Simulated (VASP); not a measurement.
# ZnCdTe2 (R3m) in VASP: relaxation of cell and atoms with PBEsol

Aim: the relaxation of cell and atoms of ZnCdTe2 with PBEsol.

Program: VASP 6.6.1. These are calculated values, not measurements. Logs are shortened: lines on timing, memory, paths and dates and some standing lists are left out, and cuts for length are marked.

## Step 1: The structure

The structure is trigonal, space group R3m (No. 160). The conventional cell has a = 4.481 Å, b = 4.481 Å, c = 21.955 Å, α = 90.00°, β = 90.00°, γ = 120.00°. Zn (site symmetry 3m) is surrounded by 4 Te at 2.74 Å. Cd (site symmetry 3m) has 4 Te at 2.74 Å as nearest neighbours. Te (site symmetry 3m) has 3 Zn at 2.74 Å and 1 Cd at 2.74 Å as nearest neighbours. Te (site symmetry 3m) has 3 Cd at 2.74 Å and 1 Zn at 2.74 Å as nearest neighbours.

The cell comes from a database or a generator and needn't be the stable form of this composition.

## Step 2: Relaxation of cell and atoms, PBEsol

Input file INCAR:

```
SYSTEM = ZnCdTe2
ALGO = Normal
EDIFF = 1E-7
EDIFFG = -0.01
ENCUT = 600
GGA = PS
IBRION = 2
ISIF = 3
ISMEAR = 0
LASPH = .TRUE.
LCHARG = .FALSE.
LREAL = .FALSE.
LWAVE = .FALSE.
NELM = 100
NSW = 60
PREC = Accurate
SIGMA = 0.02
```

Input file KPOINTS:

```
k-points
0
G
  3 3 3
  0 0 0
```

Input file POSCAR:

```
ZnCdTe2
1.0
    0.0000000000     -3.1688640600     -3.1688640600
   -3.1688640600      0.0000000000     -3.1688640600
    3.1688640600      3.1688640600     -6.3377281200
Zn Cd Te
1 1 2
Direct
    0.5000000000      0.5000000000      0.5000000000
    0.0000000000      0.0000000000      0.0000000000
    0.8750000000      0.8750000000      0.3750000000
    0.3750000000      0.3750000000      0.8750000000
```

Potentials or basis: VASP PAW PBE potentials, release 64 (Zn, Cd, Te).

The run is started by

```sh
$ cat potpaw_PBE.64/Zn/POTCAR potpaw_PBE.64/Cd/POTCAR potpaw_PBE.64/Te/POTCAR > POTCAR
$ mpirun -np 1 vasp_std > vasp.out
```

OUTCAR:

```text
SYSTEM = ZnCdTe2
   EDIFF = 1E-7
   EDIFFG = -0.01
   ENCUT = 600
   GGA = PS
   IBRION = 2
   ISIF = 3
   ISMEAR = 0
   LASPH = .TRUE.
   LREAL = .FALSE.
   NELM = 100
   NSW = 60
   PREC = Accurate

 ion  position               nearest neighbor table
   1  0.500  0.500  0.500-   3 2.74   4 2.74   3 2.74   3 2.74
   2  0.000  0.000  0.000-   3 2.74   4 2.74   4 2.74   4 2.74
   3  0.875  0.875  0.375-   1 2.74   1 2.74   1 2.74   2 2.74
   4  0.375  0.375  0.875-   2 2.74   2 2.74   1 2.74   2 2.74

  LATTYP: Found a trigonal (rhomboedric) cell.
 ALAT       =     7.7621000112
 COS(alpha) =     0.8333333333

  Lattice vectors:

 A1 = (   3.1688640600,   6.3377281200,  -3.1688640600)
 A2 = (   6.3377281200,   3.1688640600,  -3.1688640600)
 A3 = (   3.1688640600,   3.1688640600,  -6.3377281200)

Analysis of symmetry for initial positions (statically):
=====================================================================
 Subroutine PRICEL returns:
 Original cell was already a primitive cell.

 Routine SETGRP: Setting up the symmetry group for a
 trigonal (rhombohedral) supercell.

 Subroutine GETGRP returns: Found  6 space group operations
 (whereof  6 operations were pure point group operations)
 out of a pool of 12 trial point group operations.

The static configuration has the point symmetry C_3v.

Analysis of symmetry for dynamics (positions and initial velocities):
=====================================================================
 Subroutine PRICEL returns:
 Original cell was already a primitive cell.

 Routine SETGRP: Setting up the symmetry group for a
 trigonal (rhombohedral) supercell.

 Subroutine GETGRP returns: Found  6 space group operations
 (whereof  6 operations were pure point group operations)
 out of a pool of 12 trial point group operations.

The dynamic configuration has the point symmetry C_3v.

 Subroutine INISYM returns: Found  6 space group operations
 (whereof  6 operations are pure point group operations),
 and found     1 'primitive' translations

----------------------------------------------------------------------------------------

                                     Primitive cell

  volume of cell :     127.2831

  direct lattice vectors                    reciprocal lattice vectors
     0.000000000 -3.168864060 -3.168864060     0.078892624 -0.236677871 -0.078892624
    -3.168864060  0.000000000 -3.168864060    -0.236677871  0.078892624 -0.078892624
     3.168864060  3.168864060 -6.337728120     0.078892624  0.078892624 -0.078892624

  length of vectors
     4.481450531  4.481450531  7.762100011     0.261657232  0.261657232  0.136646033

  position of ions in fractional coordinates (direct lattice)
     0.500000000  0.500000000  0.500000000
     0.000000000  0.000000000  0.000000000
     0.875000000  0.875000000  0.375000000
     0.375000000  0.375000000  0.875000000

  ion indices of the primitive-cell ions
   primitive index   ion index
                 1           1
                 2           2
                 3           3
                 4           4

----------------------------------------------------------------------------------------

 KPOINTS: k-points

Automatic generation of k-mesh.
 Grid dimensions read from file:
 generate k-points for:    3    3    3

 Generating k-lattice:

  Cartesian coordinates                     Fractional coordinates (reciprocal lattice)
     0.026297541 -0.078892624 -0.026297541     0.333333333  0.000000000 -0.000000000
    -0.078892624  0.026297541 -0.026297541     0.000000000  0.333333333 -0.000000000
     0.026297541  0.026297541 -0.026297541     0.000000000  0.000000000  0.333333333

  Length of vectors
     0.087219077  0.087219077  0.045548678

  Shift w.r.t. Gamma in fractional coordinates (k-lattice)
     0.000000000  0.000000000  0.000000000

 Subroutine IBZKPT returns following result:
 ===========================================

 Found      6 irreducible k-points:

 Following reciprocal coordinates:
            Coordinates               Weight
  0.000000  0.000000  0.000000      1.000000
  0.333333  0.000000 -0.000000      6.000000
  0.333333  0.333333  0.000000      6.000000
 -0.333333  0.333333  0.000000      6.000000
  0.000000  0.000000  0.333333      2.000000
 -0.333333  0.000000  0.333333      6.000000
   k-points           NKPTS =      6   k-points in BZ     NKDIM =      6   number of bands    NBANDS=     22
   number of dos      NEDOS =    301   number of ions     NIONS =      4
   total plane-waves  NPLWV =  82944
   dimension x,y,z NGX =    36 NGY =   36 NGZ =   64
   dimension x,y,z NGXF=    72 NGYF=   72 NGZF=  128
   ions per type =               1   1   2
   NGX,Y,Z   is equivalent  to a cutoff of  13.35, 13.35, 13.71 a.u.
   NGXF,Y,Z  is equivalent  to a cutoff of  26.71, 26.71, 27.41 a.u.
 SYSTEM =  ZnCdTe2
   PREC   = accura    normal or accurate (medium, high low for compatibility)
   ISTART =      0    job   : 0-new  1-cont  2-samecut
   ICHARG =      2    charge: 1-file 2-atom 10-const
   ISPIN  =      1    spin polarized calculation?
   LNONCOLLINEAR =      F non collinear calculations
   LSORBIT =      F    spin-orbit coupling
   LASPH  =      T    aspherical Exc in radial PAW
   ENCUT  =  600.0 eV  44.10 Ry    6.64 a.u.   8.95  8.95 15.50*2*pi/ulx,y,z
   NELM   =    100;   NELMIN=  2; NELMDL= -5     # of ELM steps
   EDIFF  = 0.1E-06   stopping-criterion for ELM
   LREAL  =      F    real-space projection
   EDIFFG = -.1E-01   stopping-criterion for IOM
   NSW    =     60    number of steps for IOM
   IBRION =      2    ionic relax: 0-MD 1-quasi-New 2-CG
   NFREE  =      1    steps in history (QN), initial steepest desc. (CG)
   ISIF   =      3    stress and relaxation
   ISYM   =      2    0-nonsym 1-usesym 2-fastsym
   POTIM  = 0.5000    time-step for ionic-motion
   TEBEG  =    0.0;   TEEND  =   0.0 temperature during run
   PSTRESS=    0.0 pullay stress
   NELECT =      36.0000    total number of electrons
   NUPDOWN=      -1.0000    fix difference up-down
   EMIN   =  10.00;   EMAX   =-10.00  energy-range for DOS
   EFERMI =   0.00;   METHOD = LEGACY
   ISMEAR =     0;   SIGMA  =   0.02  broadening in eV -4-tet -1-fermi 0-gaus
   EFERMI_NEDOS =   21; number of points for ismear=-14 and -15
   IALGO  =     38    algorithm
   IMIX   =      4    mixing-type and parameters
     AMIX     =   0.40;   BMIX     =  1.00
     AMIX_MAG =   1.60;   BMIX_MAG =  1.00
  volume/ion in A,a.u.               =      31.82       214.74
  Fermi-wavevector in a.u.,A,eV,Ry     =   1.074613  2.030724 15.711912  1.154793
  Thomas-Fermi vector in A             =   2.210446
   LORBIT       =      0    0 simple, 1 ext, 2 COOP (PROOUT), +10 PAW based schemes
   GGA     = PS    functional components
   LHFCALC =     F    Hartree Fock is set to
   AEXX    =    0.0000 exact exchange contribution
   IVDW    =     0    specifies the selected vdW correction
   LEPSILON=     F    determine dielectric tensor
   LRPA    =     F    only Hartree local field effects (RPA)
 conjugate gradient relaxation of ions
 non-spin polarized calculation
 Gauss-broadening in eV      SIGMA  =   0.02
  energy-cutoff  :      600.00
  volume of cell :      127.28
 maximum number of plane-waves:      4252
   NGX = 17   NGY = 17   NGZ = 31

--------------------------------------- Ionic step        1  -------------------------------------------

 number of electron      35.9999994 magnetization

 Free energy of the ion-electron system (eV)
  ---------------------------------------------------
  ext. energy  EPLUGINS =         0.00000000
  ---------------------------------------------------
  free energy    TOTEN  =       -10.92642353 eV

  energy without entropy =      -10.92642353  energy(sigma->0) =      -10.92642353

------------------------ aborting loop because EDIFF is reached ----------------------------------------

  FORCE on cell =-STRESS in cart. coord.  units (eV):
  Direction    XX          YY          ZZ          XY          YZ          ZX
  --------------------------------------------------------------------------------------
  -------------------------------------------------------------------------------------
  Total       -0.0576927     -0.0576927     -0.0576927     -0.3918736      0.3918736      0.3918736
  in kB       -0.7262073     -0.7262073     -0.7262073     -4.9327117      4.9327117      4.9327117
  external PRESSURE =      -0.7262073 kB  Pullay stress =       0.0000000 kB
[... 95 lines left out ...]
  FREE ENERGIE OF THE ION-ELECTRON SYSTEM (eV)
  ---------------------------------------------------
  free  energy   TOTEN  =       -11.0236910394 eV

  energy  without entropy=      -11.0236910394  energy(sigma->0) =      -11.02369104

[... ionic steps 4 to 7 ...]

--------------------------------------- Ionic step        8  -------------------------------------------

 number of electron      35.9999998 magnetization

------------------------ aborting loop because EDIFF is reached ----------------------------------------

  FORCE on cell =-STRESS in cart. coord.  units (eV):
  Direction    XX          YY          ZZ          XY          YZ          ZX
  --------------------------------------------------------------------------------------
  -------------------------------------------------------------------------------------
  Total        0.0315835      0.0315835      0.0315835     -0.0008661      0.0008661      0.0008661
  in kB        0.4028851      0.4028851      0.4028851     -0.0110483      0.0110483      0.0110483
  external PRESSURE =       0.4028851 kB  Pullay stress =       0.0000000 kB
[... 61 lines left out ...]
  energy  without entropy=      -11.0366171976  energy(sigma->0) =      -11.03661720

--------------------------------------- Ionic step       10  -------------------------------------------

 number of electron      35.9999998 magnetization

 Free energy of the ion-electron system (eV)
  ---------------------------------------------------
  ext. energy  EPLUGINS =         0.00000000
  ---------------------------------------------------
  free energy    TOTEN  =       -11.03662052 eV

  energy without entropy =      -11.03662052  energy(sigma->0) =      -11.03662052

 E-fermi :   2.7221     XC(G=0):  -8.8952

 val. band max:        2.5939586459   @ k =   0.0000   0.0000   0.0000
 cond. band min:       3.2981847604   @ k =   0.0000   0.0000   0.0000
 fundamental gap:      0.7042261145
 Fermi energy:         2.7220767583

 k-point     1 :       0.0000    0.0000    0.0000
  band No.  band energies     occupation
      1      -8.8735      2.00000
      2      -8.1856      2.00000
      3      -5.6927      2.00000
      4      -5.6927      2.00000
      5      -5.4753      2.00000
      6      -5.4734      2.00000
[... 170 lines left out ...]
  FREE ENERGIE OF THE ION-ELECTRON SYSTEM (eV)
  ---------------------------------------------------
  free  energy   TOTEN  =       -11.0366205210 eV

  energy  without entropy=      -11.0366205210  energy(sigma->0) =      -11.03662052

 reached required accuracy - stopping structural energy minimisation
```

Run time: 2.1 min. Hardware: 1 thread of Intel Xeon Platinum 8488C (Sapphire Rapids), shared host; peak memory 0.29 GiB.

Results:

- Free energy: -11.0366 eV
- Relaxed volume: 31.45 Å³/atom
- Relaxed cell: a = 4.496 Å, b = 4.496 Å, c = 7.640 Å, α = 72.89°, β = 72.89°, γ = 60.00°
- Space group after relaxing (to 0.05 Å): R3m (No. 160)
- Energy gained by relaxing: 27.5 meV/atom
- Ionic steps: 10
- Pressure after relaxing: 0.0 GPa
- Largest force after relaxing: 0.006 eV/Å
- Band gap on the k mesh: 0.70 eV, direct

Forces on the atoms (eV/Å):
```
Zn   0.002  0.002 -0.002
Cd   0.001  0.001 -0.001
Te  -0.003 -0.003  0.003
Te   0.000  0.000  0.000
```

The path:
| step | energy change (eV) | largest force (eV/Å) | pressure (GPa) | volume (Å³) |
| --- | --- | --- | --- | --- |
| 1 | 0.0000 | 0.9363 | -0.07 | 127.28 |
| 2 | -0.0682 | 0.5610 | -0.20 | 127.01 |
| 3 | -0.0973 | 0.3170 | -0.14 | 126.63 |
| 4 | -0.0977 | 0.2858 | -0.16 | 126.68 |
| 5 | -0.1074 | 0.1254 | -0.03 | 125.93 |
| 6 | -0.1075 | 0.1395 | 0.00 | 125.86 |
| 7 | -0.1093 | 0.0835 | 0.02 | 125.74 |
| 8 | -0.1102 | 0.0169 | 0.04 | 125.60 |
| 9 | -0.1102 | 0.0122 | 0.04 | 125.58 |
| 10 | -0.1102 | 0.0056 | -0.04 | 125.80 |

Final structure:
```
Zn Cd Te
1.0
     0.00000   -3.17947   -3.17947
    -3.17947    0.00000   -3.17947
     3.08840    3.08840   -6.26787
Zn Cd Te
1 1 2
Direct
  0.50126 0.50126 0.49621
  0.99909 0.99909 0.00273
  0.86954 0.86954 0.39138
  0.38011 0.38011 0.85967
```

Caveat: the k mesh is coarse (spacing up to 0.55 Å⁻¹), so the values aren't converged; the PAW data sets were made with another functional, which shifts forces and pressure a little; spin-orbit coupling is left out, which moves the levels of the heavy elements. A hybrid or GW would open this gap; PBEsol tends to underestimate it.
